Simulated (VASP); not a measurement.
# Ge: convergence, phonons on a machine-learned force field

Ge, Fd-3m (no. 227), 2 atoms in the cell. PBE, phonons by finite differences on a machine-learned force field; PAW potentials Ge (PBE set). VASP 6.6.1.

Wanted: phonon sorted within 3 cm⁻¹.

Atoms in the training cell: 64; Temperature the field is meant for (K): 700.

The series start from Phonon supercell: 3 × 3 × 3; POTIM: 0.015; NFREE: 2. Each series keeps the choices made before it, and each single choice may use up half of a tolerance. Times cover all steps of a run.

## Phonon supercell

| Phonon supercell | Phonon sorted, largest deviation (cm⁻¹) | Time (s) |
|---|---|---|
| 2 × 2 × 2 | 18.0 | 1.2 |
| 3 × 3 × 3 | 13.8 | 1.4 |
| 4 × 4 × 4 | 8.9 | 3.0 |
| 5 × 5 × 5 | 3.1 | 20 |
| 6 × 6 × 6 | 0.9 | 137 |
| 7 × 7 × 7 (reference) | 0.0 | 791 |

## POTIM

| POTIM | Phonon sorted, largest deviation (cm⁻¹) | Time (s) |
|---|---|---|
| 0.015 | 0.0 | 137 |
| 0.005 | 0.1 | 175 |
| 0.03 | 0.2 | 177 |
| 0.06 | 0.9 | 207 |
| 0.1 | 2.7 | 174 |

## NFREE

| NFREE | Phonon sorted, largest deviation (cm⁻¹) | Time (s) |
|---|---|---|
| 1 | 0.1 | 166 |
| 2 | 0.1 | 137 |
| 4 (reference) | 0.0 | 175 |

## Question

The rows run from the loosest to the tightest (no order: POTIM). For each series: choose the loosest value from which every tighter one stays within half of the tolerance; where there is no order, keep the first row unless others stay within half of the tolerance and take at least 30 % less time, and then take the fastest.

## Answer

- Phonon supercell: 6 × 6 × 6
- POTIM: 0.015
- NFREE: 1

## All choices together

| Input | Phonon sorted, largest deviation (cm⁻¹) | Time (s) |
|---|---|---|
| primitive cell doubled, single displacements (naive) | 18.0 | 1.1 |
| chosen settings | 0.8 | 166 |
| reference settings throughout | 0.0 | 950 |

The tolerance is met.

## The input

INCAR.step1:
```
SYSTEM = Ge
  ML_LMLFF = .True.
  ML_MODE = run
  LWAVE = .False.
  LCHARG = .False.
  IBRION = 2
  ISIF = 3
  NSW = 300
  EDIFFG = -1E-4
```

INCAR.step2:
```
SYSTEM = Ge
  ML_LMLFF = .True.
  ML_MODE = run
  LWAVE = .False.
  LCHARG = .False.
  IBRION = 6
  NFREE = 1
  POTIM = 0.015
  NSW = 1
  ISIF = 2
  LPHON_DISPERSION = .True.
  PHON_NWRITE = -3
```

KPOINTS:
```
k-points
0
Gamma
  1 1 1
```

QPOINTS:
```
path GXWKGLUWLK,UX
10
line-mode
reciprocal
 0.0000000000  0.0000000000  0.0000000000  G
 0.5000000000  0.0000000000  0.5000000000  X

 0.5000000000  0.0000000000  0.5000000000  X
 0.5000000000  0.2500000000  0.7500000000  W

 0.5000000000  0.2500000000  0.7500000000  W
 0.3750000000  0.3750000000  0.7500000000  K

 0.3750000000  0.3750000000  0.7500000000  K
 0.0000000000  0.0000000000  0.0000000000  G

 0.0000000000  0.0000000000  0.0000000000  G
 0.5000000000  0.5000000000  0.5000000000  L

 0.5000000000  0.5000000000  0.5000000000  L
 0.6250000000  0.2500000000  0.6250000000  U

 0.6250000000  0.2500000000  0.6250000000  U
 0.5000000000  0.2500000000  0.7500000000  W

 0.5000000000  0.2500000000  0.7500000000  W
 0.5000000000  0.5000000000  0.5000000000  L

 0.5000000000  0.5000000000  0.5000000000  L
 0.3750000000  0.3750000000  0.7500000000  K

 0.6250000000  0.2500000000  0.6250000000  U
 0.5000000000  0.0000000000  0.5000000000  X
```

POSCAR.step1:
```
Ge
1.0
    0.0000000000      2.8289100000      2.8289100000
    2.8289100000      0.0000000000      2.8289100000
    2.8289100000      2.8289100000      0.0000000000
Ge
2
Direct
    0.7500000000      0.7500000000      0.7500000000
    0.5000000000      0.5000000000      0.5000000000
```

POSCAR.step2:
```
Ge
1.0
    0.0000000000     16.9734600000     16.9734600000
   16.9734600000      0.0000000000     16.9734600000
   16.9734600000     16.9734600000      0.0000000000
Ge
432
Direct
    0.1250000000      0.1250000000      0.1250000000
    0.1250000000      0.1250000000      0.2916666667
    0.1250000000      0.1250000000      0.4583333333
    0.1250000000      0.1250000000      0.6250000000
    0.1250000000      0.1250000000      0.7916666667
    0.1250000000      0.1250000000      0.9583333333
    0.1250000000      0.2916666667      0.1250000000
    0.1250000000      0.2916666667      0.2916666667
    0.1250000000      0.2916666667      0.4583333333
    0.1250000000      0.2916666667      0.6250000000
    0.1250000000      0.2916666667      0.7916666667
    0.1250000000      0.2916666667      0.9583333333
    0.1250000000      0.4583333333      0.1250000000
    0.1250000000      0.4583333333      0.2916666667
    0.1250000000      0.4583333333      0.4583333333
    0.1250000000      0.4583333333      0.6250000000
    0.1250000000      0.4583333333      0.7916666667
    0.1250000000      0.4583333333      0.9583333333
    0.1250000000      0.6250000000      0.1250000000
    0.1250000000      0.6250000000      0.2916666667
    0.1250000000      0.6250000000      0.4583333333
    0.1250000000      0.6250000000      0.6250000000
    0.1250000000      0.6250000000      0.7916666667
    0.1250000000      0.6250000000      0.9583333333
    0.1250000000      0.7916666667      0.1250000000
    0.1250000000      0.7916666667      0.2916666667
    0.1250000000      0.7916666667      0.4583333333
    0.1250000000      0.7916666667      0.6250000000
    0.1250000000      0.7916666667      0.7916666667
    0.1250000000      0.7916666667      0.9583333333
    0.1250000000      0.9583333333      0.1250000000
    0.1250000000      0.9583333333      0.2916666667
    0.1250000000      0.9583333333      0.4583333333
    0.1250000000      0.9583333333      0.6250000000
    0.1250000000      0.9583333333      0.7916666667
    0.1250000000      0.9583333333      0.9583333333
    0.2916666667      0.1250000000      0.1250000000
    0.2916666667      0.1250000000      0.2916666667
    0.2916666667      0.1250000000      0.4583333333
    0.2916666667      0.1250000000      0.6250000000
    0.2916666667      0.1250000000      0.7916666667
    0.2916666667      0.1250000000      0.9583333333
    0.2916666667      0.2916666667      0.1250000000
    0.2916666667      0.2916666667      0.2916666667
    0.2916666667      0.2916666667      0.4583333333
    0.2916666667      0.2916666667      0.6250000000
    0.2916666667      0.2916666667      0.7916666667
    0.2916666667      0.2916666667      0.9583333333
    0.2916666667      0.4583333333      0.1250000000
    0.2916666667      0.4583333333      0.2916666667
    0.2916666667      0.4583333333      0.4583333333
    0.2916666667      0.4583333333      0.6250000000
    0.2916666667      0.4583333333      0.7916666667
    0.2916666667      0.4583333333      0.9583333333
    0.2916666667      0.6250000000      0.1250000000
    0.2916666667      0.6250000000      0.2916666667
    0.2916666667      0.6250000000      0.4583333333
    0.2916666667      0.6250000000      0.6250000000
    0.2916666667      0.6250000000      0.7916666667
    0.2916666667      0.6250000000      0.9583333333
    0.2916666667      0.7916666667      0.1250000000
    0.2916666667      0.7916666667      0.2916666667
    0.2916666667      0.7916666667      0.4583333333
    0.2916666667      0.7916666667      0.6250000000
    0.2916666667      0.7916666667      0.7916666667
    0.2916666667      0.7916666667      0.9583333333
    0.2916666667      0.9583333333      0.1250000000
    0.2916666667      0.9583333333      0.2916666667
    0.2916666667      0.9583333333      0.4583333333
[... 311 lines left out ...]
    0.7500000000      0.5833333333      0.4166666667
    0.7500000000      0.5833333333      0.5833333333
    0.7500000000      0.5833333333      0.7500000000
    0.7500000000      0.5833333333      0.9166666667
    0.7500000000      0.7500000000      0.0833333333
    0.7500000000      0.7500000000      0.2500000000
    0.7500000000      0.7500000000      0.4166666667
    0.7500000000      0.7500000000      0.5833333333
    0.7500000000      0.7500000000      0.7500000000
    0.7500000000      0.7500000000      0.9166666667
    0.7500000000      0.9166666667      0.0833333333
    0.7500000000      0.9166666667      0.2500000000
    0.7500000000      0.9166666667      0.4166666667
    0.7500000000      0.9166666667      0.5833333333
    0.7500000000      0.9166666667      0.7500000000
    0.7500000000      0.9166666667      0.9166666667
    0.9166666667      0.0833333333      0.0833333333
    0.9166666667      0.0833333333      0.2500000000
    0.9166666667      0.0833333333      0.4166666667
    0.9166666667      0.0833333333      0.5833333333
    0.9166666667      0.0833333333      0.7500000000
    0.9166666667      0.0833333333      0.9166666667
    0.9166666667      0.2500000000      0.0833333333
    0.9166666667      0.2500000000      0.2500000000
    0.9166666667      0.2500000000      0.4166666667
    0.9166666667      0.2500000000      0.5833333333
    0.9166666667      0.2500000000      0.7500000000
    0.9166666667      0.2500000000      0.9166666667
    0.9166666667      0.4166666667      0.0833333333
    0.9166666667      0.4166666667      0.2500000000
    0.9166666667      0.4166666667      0.4166666667
    0.9166666667      0.4166666667      0.5833333333
    0.9166666667      0.4166666667      0.7500000000
    0.9166666667      0.4166666667      0.9166666667
    0.9166666667      0.5833333333      0.0833333333
    0.9166666667      0.5833333333      0.2500000000
    0.9166666667      0.5833333333      0.4166666667
    0.9166666667      0.5833333333      0.5833333333
    0.9166666667      0.5833333333      0.7500000000
    0.9166666667      0.5833333333      0.9166666667
    0.9166666667      0.7500000000      0.0833333333
    0.9166666667      0.7500000000      0.2500000000
    0.9166666667      0.7500000000      0.4166666667
    0.9166666667      0.7500000000      0.5833333333
    0.9166666667      0.7500000000      0.7500000000
    0.9166666667      0.7500000000      0.9166666667
    0.9166666667      0.9166666667      0.0833333333
    0.9166666667      0.9166666667      0.2500000000
    0.9166666667      0.9166666667      0.4166666667
    0.9166666667      0.9166666667      0.5833333333
    0.9166666667      0.9166666667      0.7500000000
    0.9166666667      0.9166666667      0.9166666667
```

Commands (each step's output is kept before the next begins):
```
cat potpaw_PBE.64/Ge/POTCAR > POTCAR
cp ../ML_FF.fit ML_FF
cp INCAR.step1 INCAR
cp POSCAR.step1 POSCAR
mpirun -np 1 vasp_gam > vasp.out
cp INCAR.step2 INCAR
cp POSCAR.step2 POSCAR
mpirun -np 8 vasp_gam > vasp.out
```

Limits: The phonons are those of the given lattice: the second step repeats it, not the cell that the first step relaxed.

The chosen input took VASP 6.6.1 166 s on 8 cores (Intel Xeon 6975P-C (Granite Rapids)), a shared host.

## An input that fails: no force field in the folder

What the run shows: ERROR: ML_FF is missing, exiting.
